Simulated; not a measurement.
# NiSe2: a single-point run

Wanted: a converged single-point run for NiSe2, and a check of what comes out. The structure is shown as the input types it. The cell is built on a prototype (fluorite) and needn't be the phase found in nature.

Program: an electronic-structure code. Level of theory: density functional or hybrid calculation with the settings of its input, plane waves (as first typed). These are calculated values, not measurements.

1 further run of the same task is left out (it didn't finish).

## (1) The structure to begin with

The structure is cubic, space group Fm-3m (No. 225). The conventional cell has a = 6.006 Å, b = 6.006 Å, c = 6.006 Å, α = 90.00°, β = 90.00°, γ = 90.00°. Ni (site symmetry m-3m) has 8 Se at 2.60 Å as nearest neighbours. Around Se (site symmetry -43m) lie 4 Ni at 2.60 Å.

Structure file:

```cif
data_structure
_symmetry_space_group_name_H-M 'Fm-3m'
_symmetry_Int_Tables_number 225
_cell_length_a 6.0057
_cell_length_b 6.0057
_cell_length_c 6.0057
_cell_angle_alpha 90.000
_cell_angle_beta 90.000
_cell_angle_gamma 90.000
_cell_volume 216.61
loop_
_atom_site_label
_atom_site_type_symbol
_atom_site_symmetry_multiplicity
_atom_site_Wyckoff_symbol
_atom_site_fract_x
_atom_site_fract_y
_atom_site_fract_z
_atom_site_occupancy
Ni1 Ni 4 a 0.00000 0.00000 0.00000 1
Se1 Se 8 c 0.25000 0.75000 0.75000 1
```

## (2) Input and run

The input, input.yaml:

```yaml
crystal:
  lattice:
    - [0.0, 3.0028279541, 3.0028279541]
    - [3.0028279541, 0.0, 3.0028279541]
    - [3.0028279541, 3.0028279541, 0.0]
  atoms:
    - { symbol: Ni, position: [0.0, 0.0, 0.0] }
    - { symbol: Se, position: [0.25, 0.25, 0.25] }
    - { symbol: Se, position: [0.75, 0.75, 0.75] }
kpoints:
  mp_grid: { grid: [6, 6, 6] }
hamiltonian:
  xc: pbe
scf:
  occupations: { method: fermi_dirac, width: 0.02 }
  n_extra_bands: 4
  max_iter: 89
output:
  forces: true
  stress: true
  eigenvalues: true
basis:
  ecutrho_ratio: 2
```

The run is started by

```sh
> dft run input.yaml --threads 4 --pin off --max-ram 3686MiB --backend cpu --events-out ev --progress --plain --runs-dir out
```

**Question.** How will this run end, and is anything wrong with its input?

The run converged and reported no error, with warnings (cutoff below recommended). Its log warns: «basis.ecutrho_ratio = 2 (ecutrho = 840 eV) is below the records' recommended 1680 eV»

Look at the input: basis.ecutrho_ratio is 2. The density grid can't hold the products of the orbitals.

The test: delete basis.ecutrho_ratio (the default then holds).

Time and hardware: of two timed runs behind this (inputs of 3 atoms), the shorter took 0.83 s of wall time and the longer 1.1 s, on 4 threads (processor not recorded). Of these: PBE single point, 0.83 s. The program was a development build.
